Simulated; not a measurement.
input.yaml

```yaml
crystal:
  lattice:
    - [2.4995034893, 0.0, 0.0]
    - [0.0, 2.4995034893, 0.0]
    - [0.0, 0.0, 2.4995034893]
  atoms:
    - { symbol: Si, position: [0.0, 0.0, 0.0] }
hamiltonian:
  xc: lda
  pseudopotentials:
    kind: paw
    paw:
      Si: "pseudopotentials/Si.paw"
basis:
  ecutwfc: 420
  fft_grid_basis: typed
kpoints:
  mp_grid: { grid: [14, 14, 14], shift: [0, 0, 0] }
magnetization:
  spin_polarized: false
scf:
  occupations: { method: fermi_dirac, width: 0.1 }
  lower_state_search: "off"
output:
  stress: true
```

Output

```
Warning: the record states the generating functional pbe (its physics header spells it `PBE`), which answers neither for hamiltonian.xc's functional nor for the lda family's — results may be inconsistent (PPs are generated against a specific XC)
Engine: dft, x86_64-unknown-linux-gnu
Pseudopotentials: kind: paw
Pseudopotential: Si, paw, valence charge 4, recommended cutoff 420 eV (normal) 
Functional definition: SPW92
  exchange = slater_x
  correlation = pw_c
Crystal: 1 atoms, lattice volume = 15.616 Å³
Basis set: ecut = 420 eV, 305 PW (Γ)
Bands: 6, of which v1, the nominal top of the filled ones, is band 2 counted from 1 (1 counted from 0)
Symmetry: 48 space group operations
Space group: Pm-3m (ITA 221), of the structure as read, at distance tolerance 2.5e-5 Å
k-points: 120 of 2744
Non-local potential: Si, projectors of the file, l = 0: 2, l = 1: 2, l = 2: 2
PAW form: soft (Blöchl's): semilocal exchange-correlation on the pseudo side does not see the compensation charge
PAW frozen core: Si, regenerated for the run's functional, and the local potential with it (the file was generated under x = pbe(κ = 0.804, μ = 0.2195149727645171), c = pbe(β = 0.06672455060314922))
PAW one-centre angular grid: Si, 110 points (default); XC on 64 Gauss nodes
Initial density: superposition of atomic densities (neutral atoms: chi_scale 0, normalization atom), corrected by the library's trained network
Initial wavefunctions: pseudopotential atomic-orbital guess
Functional: x = slater, c = lda
SCF iter   1: F=—  HF=-608.383056 eV  |F-HF|=—  |Δ(HF+E_count)|=         —  Δρ=4.96e-3  dr2=2.61e-3  ethr=1.77e-3  ⟨swp⟩=5.4  Hψ=6881  notcnv=0
SCF iter   2: F=—  HF=-608.382250 eV  |F-HF|=—  |Δ(HF+E_count)|=   8.06e-4  Δρ=2.18e-3  dr2=4.15e-4  ethr=6.52e-5  ⟨swp⟩=1.0  Hψ=1683  notcnv=0
SCF iter   3: F=—  HF=-608.382158 eV  |F-HF|=—  |Δ(HF+E_count)|=   9.11e-5  Δρ=2.50e-4  dr2=4.51e-6  ethr=1.04e-5  ⟨swp⟩=2.0  Hψ=942  notcnv=0
SCF iter   4: F=—  HF=-608.382160 eV  |F-HF|=—  |Δ(HF+E_count)|=   1.40e-6  Δρ=1.46e-5  dr2=4.41e-8  ethr=1.13e-7  ⟨swp⟩=1.0  Hψ=735  notcnv=0
iter 5 did not close the SCF: its close was put off for the readings that it lacked (scf_convergence_deferred on its scf_iter line)
SCF iter   5: F=-608.382160 eV  HF=-608.382160 eV  |F-HF|=7.55e-11  |Δ(HF+E_count)|=   1.68e-8  Δρ=8.27e-7  dr2=1.25e-10  ethr=1.10e-9  ⟨swp⟩=2.1  Hψ=959  notcnv=0
SCF iter   6: F=-608.382160 eV  HF=-608.382160 eV  |F-HF|=1.25e-12  |Δ(HF+E_count)|=  2.54e-11  Δρ=1.06e-7  dr2=2.05e-12  ethr=3.13e-12  ⟨swp⟩=1.0  Hψ=2072  notcnv=0
SCF 1 converged in 6 iterations: F = -608.382160 eV  dr2 = 2.05e-12
SCF converged after 6 iterations
Free energy (F): -608.382160 eV
Harris-Foulkes:  -608.382160 eV  (|F-HF|=1.25e-12)
Internal energy: -608.370212 eV  (E = F + TS)
E sigma→0 (E₀):  -608.376186 eV
Entropy (-TS):   -0.011948 eV (-11.948 meV/atom)
Fermi energy:    9.092541 eV
--- Per-component energies (eV) ---
  E_band       = 14.789887
  E_kinetic    = 41.199139
  E_local      = -6.205036  (includes V_loc(G=0)·N_el)
  E_nonlocal   = 26.911633
  E_hartree    = 1.740074
  E_xc         = -55.530341
  E_vxc        = -48.035442  (∫ρ·V_xc dr)
  E_paw        = -485.804598  (= ΣΔE_a)
  E_vpaw       = -2.560557  (= ΣTr[D̂ρ^β])
  E_aug_tail   = 0.000006  (compensation charges beyond the density's cutoff)
  E_ewald      = -130.765420
  E_core_change = 0.084331  (= ΣΔE_core)
  E_smearing   = -0.011948  (= −TS)
  E_closure    = 0.000000  (closes the sum)
  Σ components = -608.382160   (vs F -608.382160, Δ=0.00e0)
--- Stress (GPa, compression-positive) ---
        0.428270       0.000000       0.000000
        0.000000       0.428270       0.000000
        0.000000       0.000000       0.428270
  P = ⅓ Tr σ = 0.4283 GPa (4.283 kbar)
```

Cost: the run behind this took 0.74 s on 2 threads (processor not recorded). The program was a development build.
